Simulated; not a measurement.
The guess for Hf3SnS4 was proposed by analogy with related compounds (P-6m2, No. 187). Its size is a guess.

```cif
data_structure
_symmetry_space_group_name_H-M 'P-6m2'
_symmetry_Int_Tables_number 187
_cell_length_a 7.3000
_cell_length_b 7.3000
_cell_length_c 3.7400
_cell_angle_alpha 90.000
_cell_angle_beta 90.000
_cell_angle_gamma 120.000
_cell_volume 172.60
loop_
_atom_site_label
_atom_site_type_symbol
_atom_site_symmetry_multiplicity
_atom_site_Wyckoff_symbol
_atom_site_fract_x
_atom_site_fract_y
_atom_site_fract_z
_atom_site_occupancy
Hf1 Hf 3 j 0.50000 0.50000 0.00000 1
Sn1 Sn 1 a 0.00000 0.00000 0.00000 1
S1 S 3 k 0.66667 0.83333 0.50000 1
S2 S 1 f 0.66667 0.33333 0.50000 1
```

These are results of DFT PBE, scalar-relativistic, plane waves, PAW, not measurements. Cutoff 420 eV, Gaussian smearing, Γ-centred meshes. Cell and atoms relax first on a coarse mesh, the cell is then made exact in the group found at 0.06 to 0.08 Å, and last on a converged mesh; the steps can't lower the symmetry of their start. No spin polarisation.

A guess keeps its type if space group and coordination stay and the shape of the cell changes little (axis ratios within about 15 %, angles within 6°); the volume may change.

**Question.** Will the relaxed cell still be of the starting type?

**Answer.** It keeps its type. The symmetry stays P-6m2 (No. 187). The volume per atom shrinks by 12.2 %, from 21.6 to 18.9 Å³. The shortest distance goes from 2.82 Å (Hf–S and Sn–S) to 2.59 Å (Hf–S). The ratio c/a of the conventional cell changes by a factor of 0.96. Counting neighbours within 15 % of an atom's shortest distance, the start has Hf 6, S 6, Sn 6 and the end Hf 6, S 6, Sn 6.

The zero of energy is the elements' standard structures at the same level; no fitted shifts are applied. The references include grey tin.

**Question.** At what energy does it end?

**Answer.** −1.05 eV/atom.

The last run used a 6×6×10 mesh (in the run's order of axes) for its 8-atom cell and Gaussian smearing of 0.10 eV. These runs have no spin–orbit coupling, which can matter for Hf. The reference form of S is held partly by dispersion forces, which this level lacks. Symmetry constrained the relaxation, so the result can be a saddle point. Another cell of the same search, in P3m1, lies 166 meV/atom lower, so this cell isn't the stable form at this level.

Cost: 3 of the runs behind this (PBE cell relaxation; inputs of 8 atoms) needed 28 s to 7.4 min of wall time each, on one thread of Intel Xeon at 2.7 GHz. Launch command: `dft run input.yaml --threads 1 --pin off --max-ram 2560MiB --backend cpu --events-out ev --progress --plain --runs-dir out`. The hosts were shared, and the program was a development build.
